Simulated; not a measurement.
Ti3Au: from a trial structure to a relaxed crystal

The calculation used an electronic-structure code, DFT PBE, scalar-relativistic, plane waves, PAW. Cutoff 420 eV, Γ-centred k mesh, Gaussian smearing, no spin polarisation in the final step.

The start puts Ti3Au on the Na3As structure type (P6_3/mmc, No. 194), with Au in place of As, Ti in place of Na, at a guessed volume.

```yaml
crystal:
  lattice:
    - [4.54093, 0.00000, 0.00000]
    - [-2.27047, 3.93256, 0.00000]
    - [0.00000, 0.00000, 7.93313]
  atoms:
    - { symbol: Ti, position: [0.00000, 0.00000, 0.25000] }
    - { symbol: Ti, position: [0.00000, 0.00000, 0.75000] }
    - { symbol: Ti, position: [0.33333, 0.66667, 0.58330] }
    - { symbol: Ti, position: [0.66667, 0.33333, 0.08330] }
    - { symbol: Ti, position: [0.33333, 0.66667, 0.91670] }
    - { symbol: Ti, position: [0.66667, 0.33333, 0.41670] }
    - { symbol: Au, position: [0.33333, 0.66667, 0.25000] }
    - { symbol: Au, position: [0.66667, 0.33333, 0.75000] }
```

Cell and atoms relax at zero pressure; the relaxation can't lower the symmetry of the start.

The zero of energy is the elements' standard structures at the same level; no fitted shifts are applied.

Q: Describe the relaxed structure.

A: It keeps P6_3/mmc (No. 194). The result has the Na3As structure. Conventional cell: a = 4.542 Å, c = 8.113 Å. Ti on Wyckoff site b (2 atoms of the primitive cell) is coordinated by 3 Au at 2.62 Å and 6 Ti at 2.97 Å; Ti on Wyckoff site f (4 atoms of the primitive cell) has 1 Au at 2.67 Å, 7 Ti at 2.78–2.97 Å and 3 Au at 2.97 Å; around Au lie 5 Ti at 2.62–2.67 Å and 6 Ti at 2.97 Å.

```xyz
8
Lattice="4.5423 0.0000 0.0000 -2.2711 3.9337 0.0000 0.0000 0.0000 8.1129" Properties=species:S:1:pos:R:3 pbc="T T T"
Ti    0.0000    0.0000    2.0282
Ti    0.0000    0.0000    6.0847
Ti    0.0000    2.6225    4.6935
Ti    2.2711    1.3112    0.6371
Ti    0.0000    2.6225    7.4758
Ti    2.2711    1.3112    3.4194
Au    0.0000    2.6225    2.0282
Au    2.2711    1.3112    6.0847
```

Q: What are its volume, energy, density and gap?

A: The volume per atom is 18.12 Å³ and the density is 7.80 g/cm³. The energy over the elements is -0.03 eV/atom and the gap on the 12×12×6 mesh is 0 eV (a metal).

The final run used a 12×12×6 mesh on its 8-atom cell and 0.10 eV smearing. For metals, differences of a few meV/atom aren't resolved. Spin–orbit coupling is left out. A structure relaxed within its symmetry needn't be a true minimum.

Cost: 2 runs of about 6.1 core-minutes in all, on Arm Neoverse V1 (shared hosts).